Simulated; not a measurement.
Level of theory: DFT PBE, scalar-relativistic, plane waves, PAW. All cells share a 420 eV cutoff and Γ-centred k meshes spaced at most about 0.3 Å⁻¹ (2π included). No spin polarisation.

Each guess is relaxed in cell and atoms at zero pressure, on a coarse mesh first where it starts far from rest and then on a converged one. The steps can't lower the symmetry of the start, but it can rise. Energies are static (0 K, no zero-point motion).

Two unrelaxed guesses for MgZn3O4:

A.

Space group P-4m2 (No. 115). a = 3.251 Å, b = 3.251 Å, c = 9.197 Å, α = 90.00°, β = 90.00°, γ = 90.00°
```
atom  site  symmetry       x       y       z
  Mg    1b      -4m2  0.5000  0.5000  0.0000
  Zn    2e      2mm. 0.0000  0.0000  0.7500
  Zn    1c      -4m2  0.5000  0.5000  0.5000
   O    2g      2mm. 0.5000  0.0000  0.8750
   O    2g      2mm. 0.5000  0.0000  0.3750
```

B.

Space group P4/mmm (No. 123). a = 3.251 Å, b = 3.251 Å, c = 9.197 Å, α = 90.00°, β = 90.00°, γ = 90.00°
```json
{"atom": "Mg", "site": "1a", "symmetry": "4/mmm", "x": "0.0000", "y": "0.0000", "z": "0.0000"}
{"atom": "Zn", "site": "2h", "symmetry": "4mm", "x": "0.5000", "y": "0.5000", "z": "0.2500"}
{"atom": "Zn", "site": "1b", "symmetry": "4/mmm", "x": "0.0000", "y": "0.0000", "z": "0.5000"}
{"atom": "O", "site": "2g", "symmetry": "4mm", "x": "0.0000", "y": "0.0000", "z": "0.2500"}
{"atom": "O", "site": "1d", "symmetry": "4/mmm", "x": "0.5000", "y": "0.5000", "z": "0.5000"}
{"atom": "O", "site": "1c", "symmetry": "4/mmm", "x": "0.5000", "y": "0.5000", "z": "0.0000"}
```

**Question.** Which guess leads to the lower structure, and by how much?

**Answer.** A ends lower, by 88 meV/atom. A: P-4m2 at 12.2 Å³/atom → P-4m2 at 12.3 Å³/atom; B: P4/mmm at 12.2 Å³/atom → P4/mmm at 10.0 Å³/atom. Counting O atoms around Mg and Zn (those within 1.25 times the shortest such distance or 1.15 times the sum of covalent radii), the end of A has Mg 4, Zn 4 and the end of B has Mg 6, Zn 6. End of A. Conventional cell: a = 3.274 Å, c = 9.166 Å. Mg is surrounded by 4 O at 1.99 Å; around Zn on a site of symmetry 2mm lie 4 O at 2.00 Å; O on its first site is surrounded by 2 Mg at 1.99 Å and 2 Zn at 2.00 Å; 2 more sites not described. End of B. Conventional cell: a = 3.051 Å, c = 8.618 Å. Mg has 6 O at 2.13–2.16 Å; Zn on a site of symmetry 4mm is surrounded by 6 O at 2.15–2.16 Å; around O on a site of symmetry 4mm lie 1 Mg at 2.13 Å and 5 Zn at 2.16–2.17 Å; 3 more sites not described.

Cells without such a test can be saddle points. Shaken at random and relaxed again, the end of A came back. Neither end is the lowest form computed: that has Mg and Zn ordered on zinc blende sites, space group P-43m (No. 215) and lies 3 meV/atom below the better end. Some candidate types were left out of the draw beforehand, so a known form may be missing.
